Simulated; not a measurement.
# NaFeAs (P4/nmm): equation of state, part 3 of 4

How stiff is NaFeAs (P4/nmm)? Energies and pressures are computed at volumes on both sides of the relaxed cell and fitted.

DFT PBE, scalar-relativistic, plane waves, PAW. Spin polarisation is switched off on purpose; where the compound carries moments, volume, stiffness and gap are then not the real material's.

**4. Volume × 0.960**

input.yaml

```yaml
crystal:
  lattice:
    - [3.8755242082, 0.0, 0.0]
    - [0.0, 3.8755242082, 0.0]
    - [0.0, 0.0, 6.7829115618]
  atoms:
    - { symbol: Na, position: [0.0, 0.5, 0.3493559062] }
    - { symbol: Na, position: [0.5, 0.0, 0.6506440938] }
    - { symbol: Fe, position: [0.0, 0.0, 0.0] }
    - { symbol: Fe, position: [0.5, 0.5, 0.0] }
    - { symbol: As, position: [0.5, 0.0, 0.1883969845] }
    - { symbol: As, position: [0.0, 0.5, 0.8116030155] }
basis:
  ecutwfc: 420
  ecutrho_ratio: 4
kpoints:
  mp_grid: { grid: [10, 10, 6] }
hamiltonian:
  xc: pbe
scf:
  occupations: { method: gaussian, width: 0.05 }
output:
  forces: true
  stress: true
  eigenvalues: true
relax:
  f_tol: 0.01
  max_steps: 40
  cell: { stress_tol: 0.1, fix: [volume] }
```

Started as:

```bash
> dft run input.yaml --threads 1 --pin off --max-ram 2560MiB --backend cpu --events-out ev --progress --plain --runs-dir out
```

The log of the run:

```text
Warning: RAYON_NUM_THREADS=1 ignored (pool sized by the plan → 1); use --threads N
Engine: dft, x86_64-unknown-linux-gnu
Pseudopotentials: kind: paw
Pseudopotential: Na, paw, valence charge 9, recommended cutoff 420 eV (normal), Na.paw
Pseudopotential: Fe, paw, valence charge 16, recommended cutoff 420 eV (normal), Fe.paw
Pseudopotential: As, paw, valence charge 15, recommended cutoff 420 eV (normal), As.paw
Functional definition: PBE
  parameter kappa = 0.804
  parameter beta = 0.06672455060314922
  exchange = pbe_x(kappa = kappa, mu = beta*pi^2/3)
  correlation = pbe_c(beta = beta)
Crystal: 6 atoms, lattice volume = 101.877 Å³
Basis set: ecut = 420 eV, 1999 PW (Γ), exchange–correlation on 54×54×96 points (8 copies of the dense FFT grid, shifted against one another)
Bands: 48, of which v1, the nominal top of the filled ones, is band 40 counted from 1 (39 counted from 0)
Symmetry: 16 space group operations
Space group: P4/nmm (ITA 129), of the structure as read, at distance tolerance 4.7e-5 Å
k-points: 84 of 600
Non-local potential: Na, projectors of the file, l = 0: 3, l = 1: 2, l = 2: 1
Non-local potential: Fe, projectors of the file, l = 0: 3, l = 1: 2, l = 2: 3, l = 3: 1
Non-local potential: As, projectors of the file, l = 0: 2, l = 1: 2, l = 2: 3, l = 3: 1
PAW form: soft (Blöchl's): semilocal exchange-correlation on the pseudo side does not see the compensation charge
PAW one-centre angular grid: Na, 110 points (default); XC on 64 Gauss nodes
PAW one-centre angular grid: Fe, 590 points (default); XC on 64 Gauss nodes
PAW one-centre angular grid: As, 590 points (default); XC on 64 Gauss nodes
Initial density: superposition of atomic densities (neutral atoms: chi_scale 0, normalization atom), corrected by the library's trained network
Initial wavefunctions: pseudopotential atomic-orbital guess
Functional: x = pbe(κ = 0.804, μ = 0.2195149727645171), c = pbe(β = 0.06672455060314922)
SCF iter   1: F=—  HF=-21647.720387 eV  |F-HF|=—  |Δ(HF+E_count)|=         —  Δρ=3.42e-3  dr2=4.34e-3  ethr=1.77e-3  ⟨swp⟩=6.2  Hψ=13958  notcnv=0
preconditioner: auto → LDOS  [metal: Δε(μ)=0.013 eV  Ē_g=12.773 eV  σ=0.050 eV  W_gap=0.15  n_scr=36 (ndim 8)  ℏωp=23.3 eV  f_vac=0.107  D(μ)=4.01/eV (n_scr^D=36)  β→1.0]
SCF iter   2: F=—  HF=-21647.721921 eV  |F-HF|=—  |Δ(HF+E_count)|=   1.53e-3  Δρ=3.48e-3  dr2=4.35e-3  ethr=5.43e-6  ⟨swp⟩=2.0  Hψ=8431  notcnv=0  defer=159
SCF iter   3: F=—  HF=-21647.720585 eV  |F-HF|=—  |Δ(HF+E_count)|=   1.34e-3  Δρ=1.53e-3  dr2=1.51e-3  ethr=5.43e-6  ⟨swp⟩=2.0  Hψ=7265  notcnv=0  defer=159
SCF iter   4: F=—  HF=-21647.720370 eV  |F-HF|=—  |Δ(HF+E_count)|=   2.15e-4  Δρ=3.11e-4  dr2=3.41e-5  ethr=1.88e-6  ⟨swp⟩=2.0  Hψ=4349  notcnv=0  defer=159
SCF iter   5: F=—  HF=-21647.720376 eV  |F-HF|=—  |Δ(HF+E_count)|=   6.48e-6  Δρ=6.46e-5  dr2=3.43e-6  ethr=4.26e-8  ⟨swp⟩=2.0  Hψ=4556  notcnv=0  defer=159
SCF iter   6: F=—  HF=-21647.720376 eV  |F-HF|=—  |Δ(HF+E_count)|=   1.64e-7  Δρ=1.18e-5  dr2=1.64e-7  ethr=4.29e-9  ⟨swp⟩=2.0  Hψ=4849  notcnv=0  defer=159
SCF iter   7: F=-21647.720376 eV  HF=-21647.720376 eV  |F-HF|=2.40e-10  |Δ(HF+E_count)|=   2.20e-8  Δρ=2.53e-6  dr2=3.53e-9  ethr=1.25e-10  ⟨swp⟩=7.6  Hψ=16837  notcnv=0
SCF 1 converged in 7 iterations: F = -21647.720376 eV  dr2 = 3.53e-9
relax step   1: F+E_penalty+E_count = -21647.72037631 eV  Δ(F+E_penalty+E_count) = +0.000e0 eV  max|allowed force component| = 2.197e-1 eV/Å  Δτ_max = 0.0000 Å  P = +2.994 GPa  Ω = 101.877 Å³  fix = [volume]  reactions: volume +2.994 GPa  (7 SCF iters, dr2 threshold 1.00e-7 eV, accepted)
Initial density: handed on by an earlier stage of this run
Initial wavefunctions: those handed on with the density
iter 1 solved again at ethr=2.71e-6 eV; its pass at ethr=3.10e-3 eV (dr2=2.17e-3 eV) is discarded
SCF iter   1: F=—  HF=-21647.725322 eV  |F-HF|=—  |Δ(HF+E_count)|=         —  Δρ=1.45e-3  dr2=2.30e-3  ethr=2.71e-6  ⟨swp⟩=2.1  Hψ=16734  notcnv=0
preconditioner: auto → LDOS  [metal: Δε(μ)=0.011 eV  Ē_g=12.757 eV  σ=0.050 eV  W_gap=0.13  n_scr=36 (ndim 8)  ℏωp=23.3 eV  f_vac=0.105  D(μ)=4.11/eV (n_scr^D=36)  β→1.0]
SCF iter   2: F=—  HF=-21647.725202 eV  |F-HF|=—  |Δ(HF+E_count)|=   1.19e-4  Δρ=1.26e-3  dr2=2.07e-3  ethr=2.71e-6  ⟨swp⟩=2.0  Hψ=5737  notcnv=0
SCF iter   3: F=—  HF=-21647.724986 eV  |F-HF|=—  |Δ(HF+E_count)|=   2.16e-4  Δρ=4.83e-4  dr2=1.53e-4  ethr=2.58e-6  ⟨swp⟩=2.0  Hψ=4331  notcnv=0
SCF iter   4: F=—  HF=-21647.724945 eV  |F-HF|=—  |Δ(HF+E_count)|=   4.11e-5  Δρ=4.70e-5  dr2=2.48e-6  ethr=1.91e-7  ⟨swp⟩=2.0  Hψ=4704  notcnv=0
SCF iter   5: F=—  HF=-21647.724945 eV  |F-HF|=—  |Δ(HF+E_count)|=   1.72e-7  Δρ=3.89e-5  dr2=1.18e-6  ethr=7.50e-10  ⟨swp⟩=6.0  Hψ=17220  notcnv=0
SCF iter   6: F=-21647.724945 eV  HF=-21647.724945 eV  |F-HF|=1.86e-8  |Δ(HF+E_count)|=   1.02e-7  Δρ=8.55e-6  dr2=4.17e-8  ethr=7.50e-10  ⟨swp⟩=5.0  Hψ=14277  notcnv=0
SCF 2 converged in 6 iterations: F = -21647.724945 eV  dr2 = 4.17e-8
relax step   2: F+E_penalty+E_count = -21647.72494497 eV  Δ(F+E_penalty+E_count) = -4.569e-3 eV  max|allowed force component| = 8.287e-2 eV/Å  Δτ_max = 0.0127 Å  P = +2.459 GPa  Ω = 101.877 Å³  energy of the carried Pulay correction = -3.138e-18 eV  fix = [volume]  reactions: volume +2.459 GPa  (6 SCF iters, dr2 threshold 6.00e-7 eV, accepted)
iter 1 solved again at ethr=1.73e-7 eV; its pass at ethr=3.10e-3 eV (dr2=1.39e-4 eV) is discarded
SCF iter   1: F=—  HF=-21647.725654 eV  |F-HF|=—  |Δ(HF+E_count)|=         —  Δρ=4.48e-4  dr2=1.32e-4  ethr=1.73e-7  ⟨swp⟩=2.1  Hψ=16710  notcnv=0
preconditioner: auto → LDOS  [metal: Δε(μ)=0.012 eV  Ē_g=12.748 eV  σ=0.050 eV  W_gap=0.13  n_scr=36 (ndim 8)  ℏωp=23.3 eV  f_vac=0.104  D(μ)=4.13/eV (n_scr^D=36)  β→1.0]
SCF iter   2: F=—  HF=-21647.725636 eV  |F-HF|=—  |Δ(HF+E_count)|=   1.86e-5  Δρ=1.85e-4  dr2=1.18e-4  ethr=1.65e-7  ⟨swp⟩=2.0  Hψ=6559  notcnv=0
SCF iter   3: F=—  HF=-21647.725606 eV  |F-HF|=—  |Δ(HF+E_count)|=   2.96e-5  Δρ=1.11e-4  dr2=8.77e-6  ethr=1.47e-7  ⟨swp⟩=2.0  Hψ=5323  notcnv=0
SCF iter   4: F=—  HF=-21647.725605 eV  |F-HF|=—  |Δ(HF+E_count)|=   1.30e-6  Δρ=6.34e-5  dr2=3.61e-6  ethr=1.10e-8  ⟨swp⟩=2.0  Hψ=7231  notcnv=0
SCF iter   5: F=-21647.725604 eV  HF=-21647.725604 eV  |F-HF|=8.04e-9  |Δ(HF+E_count)|=   2.96e-7  Δρ=8.57e-6  dr2=3.19e-8  ethr=5.36e-10  ⟨swp⟩=3.2  Hψ=15495  notcnv=0
SCF 3 converged in 5 iterations: F = -21647.725604 eV  dr2 = 3.19e-8
relax step   3: F+E_penalty+E_count = -21647.72560434 eV  Δ(F+E_penalty+E_count) = -6.594e-4 eV  max|allowed force component| = 2.919e-3 eV/Å  Δτ_max = 0.0070 Å  P = +2.210 GPa  Ω = 101.877 Å³  fix = [volume]  reactions: volume +2.210 GPa  (5 SCF iters, dr2 threshold 4.29e-7 eV, accepted)
Initial wavefunctions: pseudopotential atomic-orbital guess (no wavefunctions were taken with the density)
iter 1 solved again at ethr=1.43e-7 eV; its pass at ethr=3.10e-3 eV (dr2=1.15e-4 eV) is discarded
SCF iter   1: F=—  HF=-21647.725271 eV  |F-HF|=—  |Δ(HF+E_count)|=         —  Δρ=1.63e-4  dr2=9.32e-7  ethr=1.43e-7  ⟨swp⟩=3.0  Hψ=22845  notcnv=0
preconditioner: auto → LDOS  [metal: Δε(μ)=0.012 eV  Ē_g=12.748 eV  σ=0.050 eV  W_gap=0.14  n_scr=36 (ndim 8)  ℏωp=23.3 eV  f_vac=0.104  D(μ)=4.13/eV (n_scr^D=36)  β→1.0]
SCF iter   2: F=—  HF=-21647.725610 eV  |F-HF|=—  |Δ(HF+E_count)|=   3.39e-4  Δρ=2.84e-5  dr2=1.41e-6  ethr=1.17e-9  ⟨swp⟩=2.0  Hψ=7193  notcnv=0
SCF iter   3: F=—  HF=-21647.725610 eV  |F-HF|=—  |Δ(HF+E_count)|=   1.23e-7  Δρ=1.45e-5  dr2=1.76e-7  ethr=1.17e-9  ⟨swp⟩=2.0  Hψ=4694  notcnv=0
SCF iter   4: F=—  HF=-21647.725610 eV  |F-HF|=—  |Δ(HF+E_count)|=   1.64e-8  Δρ=5.13e-6  dr2=1.25e-8  ethr=2.21e-10  ⟨swp⟩=2.0  Hψ=4600  notcnv=0
SCF iter   5: F=—  HF=-21647.725610 eV  |F-HF|=—  |Δ(HF+E_count)|=  2.91e-11  Δρ=7.87e-7  dr2=2.42e-10  ethr=1.56e-11  ⟨swp⟩=2.0  Hψ=5022  notcnv=0
SCF iter   6: F=-21647.725610 eV  HF=-21647.725610 eV  |F-HF|=1.09e-11  |Δ(HF+E_count)|=  2.47e-10  Δρ=2.11e-7  dr2=3.01e-11  ethr=1.00e-12  ⟨swp⟩=4.0  Hψ=13743  notcnv=0
SCF 4 converged in 6 iterations: F = -21647.725610 eV  dr2 = 3.01e-11
relax step   4: F+E_penalty+E_count = -21647.72561010 eV  Δ(F+E_penalty+E_count) = -5.756e-6 eV  max|allowed force component| = 2.904e-3 eV/Å  Δτ_max = 0.0000 Å  P = +2.209 GPa  Ω = 101.877 Å³  fix = [volume]  reactions: volume +2.209 GPa  stress off target by 4.53e-3 GPa on what of the cell is left free  SCF on the basis re-selected at this cell (its energy is not comparable with the rows above)  (6 SCF iters)
basis re-selected at this cell: Δ(F+E_penalty+E_count) = -5.756e-6 eV, ΔP = -0.001 GPa vs the last step (what re-selecting the basis moved, of the pressure what is left beyond the Pulay correction that the steps carried, after the strain that the cell walked since its last selection, with what the two solves' SCF thresholds leave and, on support functions, any second-order correction that the steps lacked; it is no measure of the basis error at this ecutwfc). This SCF's stress stands 4.53e-3 GPa from its target on what of the cell is left free (relax.cell.stress_tol is 1.00e-1 GPa) and its largest allowed force component is 2.90e-3 eV/Å (relax.f_tol is 1.00e-2 eV/Å): within both
SCF converged after 6 iterations
Free energy (F): -21647.725610 eV
Harris-Foulkes:  -21647.725610 eV  (|F-HF|=1.09e-11)
Internal energy: -21647.720449 eV  (E = F + TS)
E sigma→0 (E₀):  -21647.723029 eV
Entropy (-TS):   -0.005162 eV (-0.860 meV/atom)
Fermi energy:    10.520194 eV
--- Per-component energies (eV) ---
  E_band       = -1441.639733
  E_kinetic    = 1163.838786
  E_local      = -13606.737713  (includes V_loc(G=0)·N_el)
  E_nonlocal   = -673.720555
  E_hartree    = 6229.857629
  E_xc         = -476.059786
  E_vxc        = -567.745195  (∫ρ·V_xc dr)
  E_paw        = -6931.163499  (= ΣΔE_a)
  E_vpaw       = -216.992449  (= ΣTr[D̂ρ^β])
  E_aug_tail   = 0.001795  (compensation charges beyond the density's cutoff)
  E_ewald      = -7353.737106
  E_smearing   = -0.005162  (= −TS)
  E_closure    = -0.000000  (closes the sum)
  Σ components = -21647.725610   (vs F -21647.725610, Δ=0.00e0)
--- Forces (eV/Å), atoms counted from 1 ---
  atom   1  Na    -0.00000000     0.00000000    -0.00290385
  atom   2  Na     0.00000000    -0.00000000     0.00290385
  atom   3  Fe    -0.00000000    -0.00000000     0.00000000
  atom   4  Fe     0.00000000     0.00000000    -0.00000000
  atom   5  As     0.00000000    -0.00000000     0.00269095
  atom   6  As    -0.00000000     0.00000000    -0.00269095
  max |Σ_I F_I| component: 5.46e-17 eV/Å
--- Stress (GPa, compression-positive) ---
        2.211127       0.000000       0.000000
        0.000000       2.211127      -0.000000
        0.000000      -0.000000       2.204331
  P = ⅓ Tr σ = 2.2089 GPa (22.089 kbar)
--- Band table (eV; the first three rows and the last of 84) ---
  k-point 0: bands = ["-75.9022", "-75.8844", "-42.1161", "-42.1161", "-42.0263", "-42.0263", "-41.8840", "-41.8686", "-41.8563", "-41.8559", "-24.8317", "-24.8287", "-24.8199", "-24.8199", "-24.8195", "-24.8195", "-24.8186", "-24.8171", "-24.8050", "-24.8049", "-13.8165", "-13.8165", "-13.7906", "-13.7906", "-13.7889", "-13.7621", "-1.9156", "-0.4829", "5.3836", "6.4494", "7.2544", "7.2544", "8.0879", "8.0879", "8.2452", "9.8503", "9.8847", "10.5900", "10.7479", "10.7479", "11.3055", "12.1674", "12.4300", "13.5326", "13.5326", "14.9049", "15.0110", "15.7488"]
  k-point 1: bands = ["-75.9022", "-75.8844", "-42.1161", "-42.1161", "-42.0263", "-42.0263", "-41.8844", "-41.8676", "-41.8568", "-41.8559", "-24.8317", "-24.8287", "-24.8199", "-24.8199", "-24.8195", "-24.8195", "-24.8186", "-24.8171", "-24.8051", "-24.8049", "-13.8166", "-13.8166", "-13.7906", "-13.7906", "-13.7886", "-13.7625", "-1.8946", "-0.5182", "5.4654", "6.4018", "7.2488", "7.2488", "8.0981", "8.0981", "8.2452", "9.8935", "9.8959", "10.5899", "10.7532", "10.7532", "11.3055", "11.4622", "13.2333", "13.4485", "13.4485", "14.9119", "14.9274", "15.7326"]
  k-point 2: bands = ["-75.9022", "-75.8843", "-42.1161", "-42.1161", "-42.0263", "-42.0263", "-41.8851", "-41.8653", "-41.8583", "-41.8559", "-24.8317", "-24.8287", "-24.8199", "-24.8199", "-24.8195", "-24.8195", "-24.8186", "-24.8171", "-24.8051", "-24.8048", "-13.8166", "-13.8166", "-13.7906", "-13.7906", "-13.7880", "-13.7633", "-1.8496", "-0.5916", "5.6723", "6.2618", "7.2381", "7.2381", "8.1182", "8.1182", "8.2453", "9.9111", "10.0415", "10.5897", "10.7643", "10.7643", "10.8187", "11.3055", "13.2968", "13.2968", "14.0969", "14.7692", "14.9077", "15.7115"]
  k-point 83: bands = ["-75.8931", "-75.8931", "-42.1281", "-42.1281", "-42.0175", "-42.0175", "-41.8656", "-41.8656", "-41.8652", "-41.8652", "-24.8275", "-24.8275", "-24.8232", "-24.8232", "-24.8201", "-24.8201", "-24.8185", "-24.8185", "-24.8039", "-24.8039", "-13.8361", "-13.8361", "-13.7993", "-13.7993", "-13.7714", "-13.7714", "-0.2050", "-0.2050", "5.2847", "5.2847", "7.3064", "7.3064", "7.9770", "7.9770", "8.9072", "8.9072", "9.0620", "9.0620", "9.9579", "9.9579", "10.3487", "10.3487", "11.6270", "11.6270", "14.6822", "14.6822", "15.9056", "15.9056"]
--- Relaxed structure (3 steps of the walk, 3 accepted, 1 SCFs on fresh bases) ---
  F+E_penalty+E_count = -21647.72561010 eV   max|allowed force component| = 2.904e-3 eV/Å   (the final SCF, on the basis selected at the relaxed cell)
  cell:  # Å, volume = 101.8772 Å³
    - [3.8846604460729663, -1.947720106214269e-34, 1.2834976084540184e-33]
    - [-1.947720106214269e-34, 3.8846604460729663, -2.347252435694119e-34]
    - [2.2463672783942876e-33, -4.108142493561537e-34, 6.751043952699791]
  atoms:
    - { symbol: Na, position: [2.671089869385529e-34, 0.5, 0.351151220198834] }
    - { symbol: Na, position: [0.5, 7.454204286657291e-35, 0.6488487798011657] }
    - { symbol: Fe, position: [-2.112024547886232e-34, -8.69657166776684e-35, 5.67877061889967e-35] }
    - { symbol: Fe, position: [0.5, 0.5, -1.4196926547249188e-35] }
    - { symbol: As, position: [0.5, 1.242367381109548e-35, 0.19117630102965116] }
    - { symbol: As, position: [-1.4908408573314573e-34, 0.5, 0.8088236989703488] }
```

Run time: 65 s. Hardware: 1 thread of Intel Xeon Platinum 8488C (Sapphire Rapids), shared host; peak memory 0.64 GiB.

Step by step:

| step | energy from step 1 (meV/atom) | largest force component (eV/Å) | pressure (GPa) | volume (Å³/atom) |
| --- | --- | --- | --- | --- |
| 1 | 0.0 | 0.220 | 2.99 | 16.980 |
| 2 | -0.8 | 0.083 | 2.46 | 16.980 |
| 3 | -0.9 | 0.003 | 2.21 | 16.980 |
| 4 | -0.9 | 0.003 | 2.21 | 16.980 |

Step 1 is the start. Step 4 repeats the geometry before it on a plane-wave basis chosen anew for the final cell, which leaves the energy as it was. The run keeps the 16 symmetry operations that it found, so it can't reach a distortion that breaks them.

Result: volume 16.980 Å³/atom, pressure 2.21 GPa, metallic.

[end of part 3 of 4]
